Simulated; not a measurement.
**An added O started as a split pair with an O atom in bixbyite In2O3, 81 atoms, charge +1**

Computed with an electronic-structure code, DFT, PBEsol, PAW, plane waves.

Command:

```sh
dft run in.yaml --threads 8 --pin off --max-ram 118750MiB --runs-dir r --events-out ev --progress --plain --backend cuda --devices 0,
```

The input less its lattice and atoms (starting moments on atoms near the defect: 1 μB in all):

```yaml
crystal:
  symmetry: { detect: false }
kpoints:
  mp_grid: { grid: [1, 1, 1], shift: [0.25, 0.25, 0.25] }
hamiltonian:
  xc: pbesol
total_charge: 1
magnetization:
  spin_polarized: true
scf:
  occupations: { method: fermi_dirac, width: 0.01 }
relax:
  f_tol: 0.03
  max_steps: 80
  escape_saddle: false
  adjacent_minimum: "off"
output:
  forces: true
  eigenvalues: true
  populations: true
  charged_corrections: { epsilon: 9 }
```

Start:

```
In O
1.0
    10.16144    0.00000    0.00000
     0.00000   10.16144    0.00000
     0.00000    0.00000   10.16144
In O
32 49
Cartesian
  2.5547 2.5219 2.5322
  4.7672 0.0101 2.5233
  0.3807 0.0289 7.6687
  2.5458 4.7385 0.0306
  7.6356 0.3354 10.1494
  10.1582 2.5722 4.7216
  10.1387 7.5976 0.3338
  0.3567 5.0977 2.5158
  2.5595 0.3655 5.0855
  5.0787 2.5134 0.3498
  5.3953 5.0928 2.5533
  7.5892 5.4003 10.1465
  2.4890 9.8220 10.1532
  5.0868 2.5322 5.4438
  5.4172 0.0073 7.6126
  9.8126 10.1305 2.5546
  7.5983 2.5563 2.5323
  7.6352 4.7237 5.0576
  2.5127 5.4156 5.0725
  10.1376 7.6456 5.4160
  10.1523 2.5441 9.8260
  2.5501 7.6217 2.5337
  5.0870 7.6220 4.7164
  2.5661 2.5291 7.6459
  4.7194 5.0917 7.6251
  7.6016 7.6201 7.6271
  2.5166 7.6248 7.5861
  7.6398 7.6241 2.5042
  7.6199 2.4870 7.6129
  9.7963 5.1413 7.6172
  7.6351 9.7904 5.0641
  5.0981 7.6465 9.8163
  3.9937 1.5647 3.8627
  5.6570 3.0059 3.8744
  1.0833 1.5604 6.2673
  3.8738 3.9332 1.5795
  3.8641 6.2231 3.5075
  6.2897 1.1725 1.6023
  1.5778 3.8740 3.9287
  3.4990 3.8840 6.1939
  1.5827 6.2818 1.1380
  1.0786 3.5207 1.2197
  1.2127 1.1352 3.4765
  3.5164 1.2020 1.1063
  6.2075 6.6281 1.1857
  3.9737 8.6006 1.2272
  8.5686 8.9793 1.1068
  6.6452 3.8612 1.1525
  8.9570 1.1249 8.5790
  6.6411 1.1985 6.1740
  8.5657 1.2091 3.9928
  3.8813 1.1135 6.6689
  9.0597 3.5198 6.2552
  9.0450 1.5746 1.1992
  8.9848 3.9375 3.4964
  8.9772 6.2375 1.5861
  1.1412 8.5918 9.0087
  1.1971 6.1851 6.6252
  1.2162 3.9297 8.5820
  1.1174 6.6472 3.8946
  6.2609 9.0790 3.5178
  1.2369 9.0448 1.5499
  3.5123 8.9755 3.9603
  1.5471 8.9527 6.2225
  3.5187 6.2716 9.0477
  4.0112 3.5249 8.9985
  6.1792 1.5712 8.9716
  1.6112 1.1722 9.0407
  9.0040 6.6335 8.9760
  8.9664 9.0481 6.6543
  6.6750 8.9448 9.0049
  6.2067 8.6176 6.2912
  3.9513 6.6561 6.2854
  9.0432 8.6042 3.8729
  6.2982 6.2188 8.5879
  6.2895 3.9693 6.6465
  3.8921 9.0653 8.5686
  8.6098 6.2706 6.1941
  6.6478 6.2877 3.9499
  8.6439 3.8741 9.0325
  6.6909 4.0124 3.8526
```

Steps:

| step | energy less the first (eV) | largest force component (eV/Å) |
| --- | --- | --- |
| start | 0.000 | 10.592 |
| 1 | -3.951 | 3.280 |
| 2 | -4.944 | 0.757 |
| 3 | -5.095 | 0.661 |
| 4 | -5.257 | 0.644 |
| 5 | -5.355 | 1.651 |
| 6 | -5.547 | 0.398 |
| 7 | -5.597 | 0.615 |
| 8 | -5.603 | 0.236 |
| 9 | -5.622 | 0.094 |
| 10 | -5.627 | 0.045 |
| 11 | -5.639 | 0.265 |
| 12 | -5.652 | 0.507 |
| 13 | -5.708 | 0.373 |
| 14 | -5.745 | 0.210 |
| 15 | -5.757 | 0.111 |
| 16 | -5.760 | 0.033 |
| 17 | -5.760 | 0.008 |

End:

```xyz
81
Lattice="10.1614 0.0000 0.0000 0.0000 10.1614 0.0000 0.0000 0.0000 10.1614" Properties=species:S:1:pos:R:3 pbc="T T T"
In    2.5581    2.5534    2.5438
In    4.7791    0.0065    2.5443
In    0.3453   10.1540    7.6285
In    2.5198    4.7507   10.1405
In    7.6389    0.3239   10.1420
In    0.0146    2.5362    4.7397
In    0.0139    7.6297    0.3373
In    0.3703    5.0979    2.5360
In    2.5217    0.3290    5.0846
In    5.0897    2.5496    0.3399
In    5.3264    5.2821    2.3207
In    7.6479    5.4426   10.1379
In    2.5586    9.8277    0.0099
In    4.9788    2.4555    5.6516
In    5.4408   10.1274    7.6423
In    9.8440   10.1431    2.5543
In    7.7850    2.5517    2.3753
In    7.6936    4.7788    5.1166
In    2.5493    5.4246    5.0811
In    0.0218    7.6345    5.4290
In    0.0195    2.5456    9.7980
In    2.5283    7.6631    2.5434
In    5.0940    7.6108    4.7341
In    2.5053    2.5336    7.6585
In    4.7365    5.0851    7.6225
In    7.6335    7.6318    7.6148
In    2.5424    7.6183    7.6192
In    7.6664    7.6122    2.5520
In    7.6296    2.5416    7.6200
In    9.8331    5.0951    7.6292
In    7.6284    9.8321    5.0717
In    5.0733    7.6436    9.7805
O     3.9924    1.5602    3.9396
O     6.4887    3.0960    4.0283
O     1.1083    1.5638    6.2874
O     3.8495    4.0007    1.5002
O     3.8655    6.2591    3.4860
O     6.3222    1.1425    1.5591
O     1.5855    3.8858    3.9620
O     3.4570    3.8763    6.2597
O     1.5776    6.2988    1.1140
O     1.1056    3.5147    1.2074
O     1.2205    1.1247    3.5120
O     3.5405    1.2115    1.1488
O     6.2533    6.7439    1.1326
O     3.9829    8.6057    1.1990
O     8.6099    8.9601    1.1200
O     6.6464    3.9341    1.1593
O     8.9679    1.1240    8.5789
O     6.6363    1.1697    6.2395
O     8.6131    1.2063    3.9344
O     3.8205    1.0407    6.7314
O     9.0574    3.5246    6.2844
O     9.1232    1.5165    1.1494
O     8.9709    3.9784    3.5136
O     8.9764    6.1937    1.5624
O     1.1316    8.5984    8.9648
O     1.2063    6.1979    6.6494
O     1.1895    3.9727    8.6023
O     1.1264    6.6571    3.8859
O     6.3004    9.0075    3.5084
O     1.2128    9.0598    1.5651
O     3.5347    8.9892    3.9654
O     1.5743    8.9582    6.2035
O     3.5182    6.2813    9.0362
O     3.9764    3.5034    8.9507
O     6.2080    1.5743    8.9658
O     1.5711    1.1936    9.0652
O     9.0586    6.6600    8.9523
O     8.9655    9.0561    6.6419
O     6.6657    8.9578    9.0347
O     6.2098    8.5768    6.2666
O     3.9679    6.6385    6.2628
O     9.0573    8.5894    3.8897
O     6.2894    6.1938    8.5749
O     6.2713    3.9640    6.5956
O     3.8834    9.0388    8.5945
O     8.6142    6.3069    6.2004
O     6.6356    6.1693    3.9082
O     8.5887    3.8812    9.0459
O     5.2731    3.6944    3.8057
```

The calculation finished and met its thresholds.

Time: 41 s of wall time on one NVIDIA GB300 with 8 processor threads, on a host shared with other runs; peak host memory 2.2 GiB.

(1) How much energy did the relaxation gain, and which atom moved most?

The moment started at 1 μB and ended at 1.0 μB; no other spin state is shown. The one k point has no symmetry partners, which can distort the end along one axis.

## Answers

(1) 5.76 eV in 17 steps, from a start with small random displacements (neighbours that lie too close to an added atom are first pushed off); atom 81 (O) moved 1.45 Å, the median atom 0.05 Å (drift of the whole cell removed).
